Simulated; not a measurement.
Computed with DFT PBE, scalar-relativistic, plane waves, PAW. All cells share a 420 eV cutoff and Γ-centred k meshes spaced at most about 0.3 Å⁻¹ (about 0.25 or finer for metals, 2π included). No spin polarisation.

These are static total energies at zero pressure.

Two forms of Hf4F3 were relaxed alike.

1.

```xyz
7
Lattice="3.1804 0.0000 0.0000 -1.5902 2.7543 0.0000 0.0000 0.0000 14.0944" Properties=species:S:1:pos:R:3 pbc="T T T"
Hf    1.5902    0.9181   12.2781
Hf    0.0000    1.8362    1.8163
Hf    1.5902    0.9181    4.2047
Hf    0.0000    1.8362    9.8898
F     0.0000    0.0000    0.0000
F     0.0000    1.8362    5.5995
F     1.5902    0.9181    8.4950
```

2.

```xyz
7
Lattice="4.8815 0.0000 0.0000 0.0000 4.8815 0.0000 0.0000 0.0000 5.1424" Properties=species:S:1:pos:R:3 pbc="T T T"
Hf    1.3425    1.3425    1.5528
Hf    3.5390    3.5390    1.5528
Hf    3.5390    1.3425    3.5897
Hf    1.3425    3.5390    3.5897
F     0.0000    0.0000    0.0000
F     0.0000    0.0000    2.5712
F     2.4407    2.4407    0.0000
```

Question: Which form is favoured at zero pressure, and by what margin per atom?

Answer: Cell 1 is lower, by 159 meV/atom. Cell 1 has space group P-3m1 (No. 164), 17.6 Å³/atom and no gap on its mesh; cell 2 has space group P-42m (No. 111), 17.5 Å³/atom and no gap. Counting F atoms around Hf (those within 1.25 times the shortest such distance or 1.15 times the sum of covalent radii, 1.27 where that leaves under three; a plus sign parts nearer from farther groups), cell 1 has Hf 3 and cell 2 has Hf 2+1. Both come from invented guesses.

Spin–orbit coupling, which can matter for Hf, is left out. In P-3m1, P-42m an odd number of electrons in the primitive cell allows no gap without spin; a larger cell or a magnetic state could open one. A magnetic state wasn't ruled out in cells without spin, among them P-3m1, P-42m. Cells relaxed within their symmetry can be saddle points.
